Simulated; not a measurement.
# CsCl-type YbSb

Level of theory: DFT, PBE+U (U_eff = 6 eV on Yb 4f), scalar-relativistic, collinear spin; plane waves to 420 eV with PAW datasets, 3×3×6 k-mesh, Gaussian smearing of 0.05 eV. The datasets are the program's generated set soft_2.

```cif
data_structure
_symmetry_space_group_name_H-M 'P 1'
_symmetry_Int_Tables_number 1
_cell_length_a 7.7421
_cell_length_b 7.7421
_cell_length_c 3.8711
_cell_angle_alpha 90.000
_cell_angle_beta 90.000
_cell_angle_gamma 90.000
_cell_volume 232.03
loop_
_atom_site_label
_atom_site_type_symbol
_atom_site_fract_x
_atom_site_fract_y
_atom_site_fract_z
_atom_site_occupancy
Yb1 Yb 0.00000 0.00000 0.00000 1
Sb1 Sb 0.25000 0.25000 0.50000 1
Yb2 Yb 0.00000 0.50000 0.00000 1
Sb2 Sb 0.25000 0.75000 0.50000 1
Yb3 Yb 0.50000 0.00000 0.00000 1
Sb3 Sb 0.75000 0.25000 0.50000 1
Yb4 Yb 0.50000 0.50000 0.00000 1
Sb4 Sb 0.75000 0.75000 0.50000 1
```

The cell came from substitution into a structure type; no database entry of this phase was matched, which doesn't show that none exists.

Starting moments: Yb 0.05 μB on each such atom, all parallel.

The cell above (space group Pm-3m at a tolerance of 0.05 Å) comes from a relaxation within its symmetry on a finer mesh. All atoms were then moved at random (spread 0.15 Å) and the cell was relaxed without symmetry.

**Question.** What does it relax into?

**Answer.** It returns: the energy ends 0.2 meV/atom under the undisturbed cell and space group Pm-3m is found again (tolerance 0.05 Å). The test covers only distortions that fit this cell.

These numbers lack spin–orbit coupling. The run wasn't fully tested for a lower electronic state. The run holds 1.0 f electrons more on Yb than the trivalent ion has, so it is divalent here. In such compounds it is trivalent as a rule, so this state is likely an artefact, and the extra f charge swells the ion. The k-mesh is coarse, so small energy differences aren't converged.

Wall time of the runs with 8 atoms in the input, where recorded: PBE+U single point, 2 min; PBE+U cell relaxation, 10 min. They ran on 2 threads of Arm Neoverse V2. Launch command: `dft run input.yaml --threads 2 --pin off --max-ram 2662MiB --backend cpu --events-out ev --progress --plain --runs-dir out`. The times give a sense of scale, and aren't a controlled comparison. The hosts were shared with other jobs. The program was a development build.
